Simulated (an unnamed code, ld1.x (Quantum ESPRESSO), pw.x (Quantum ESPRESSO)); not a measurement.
## From atom to crystal: RRKJ potential for gold

```json
{
  "Element": "Au (Z = 79)",
  "Generator": "ld1.x (Quantum ESPRESSO) 7.5",
  "Type": "norm-conserving RRKJ (Kleinman–Bylander form)",
  "Functional": "LDA (PW92)",
  "Relativity": "scalar-relativistic",
  "Frozen core": "[Xe] 4f14",
  "Valence charge": "11",
  "Reference configuration": "5d10 6s1 6p0",
  "Partial waves": "6p (bound, empty): rc 2.60 bohr; 5d (bound): rc 2.40 bohr; 6s (bound): rc 1.95 bohr",
  "Local potential": "the s channel",
  "Core correction": "none",
  "rho0": "0.02"
}
```

Crystal test: sc Au in pw.x 7.5, no spin, 12³ k-points, Fermi–Dirac smearing 0.01 Ry, cutoffs 50/200 Ry. The reference is all-electron LAPW (unnamed code) with the same functional, mesh and smearing; V0 and B0 come from Birch–Murnaghan fits to the pressures at five volumes. Errors are pseudo minus all-electron; Δ is the rms difference of the E(V) curves that follow from these fits, minima aligned, over ±6 % about the mean V0. Mesh and smearing are coarse, so the numbers serve the comparison and aren't converged zero-temperature values; the lattice is a test structure that the element need not adopt.

```
V (Å³/atom)  P all-electron (GPa)  P pseudo (GPa)
     18.032                  8.71           14.13
     18.506                  3.96            8.83
     18.981                 -0.06            4.32
     19.456                 -3.47            0.48
     19.930                 -6.35           -2.79
```

All-electron: a0 = 2.667 Å (V0 = 18.97 Å³/atom), B0 = 148.3 GPa.

Pseudopotential: mean pressure error (GPa): +4.43; a0 (Å): 2.693; a0 error (%): +0.95; B0 error (%): -4.0; Δ (meV/atom): 17.5. This is a poor potential for the solid.

Task: At the middle volume, how do free energy and pressure move when the wave cutoff is lowered (ecutrho kept at four times it)?

Result:

```tsv
cutoff (Ry)	shift of F (meV/atom)	shift of P (GPa)
22	+2945.3	-156.89
30	+54.2	-3.19
40	+10.6	-0.67
```

The run at the middle volume (84 k-points, 7 iterations) took about 7.6 s on one core of a shared host (Neoverse-V1, 32 threads, 247 GiB, load 11).
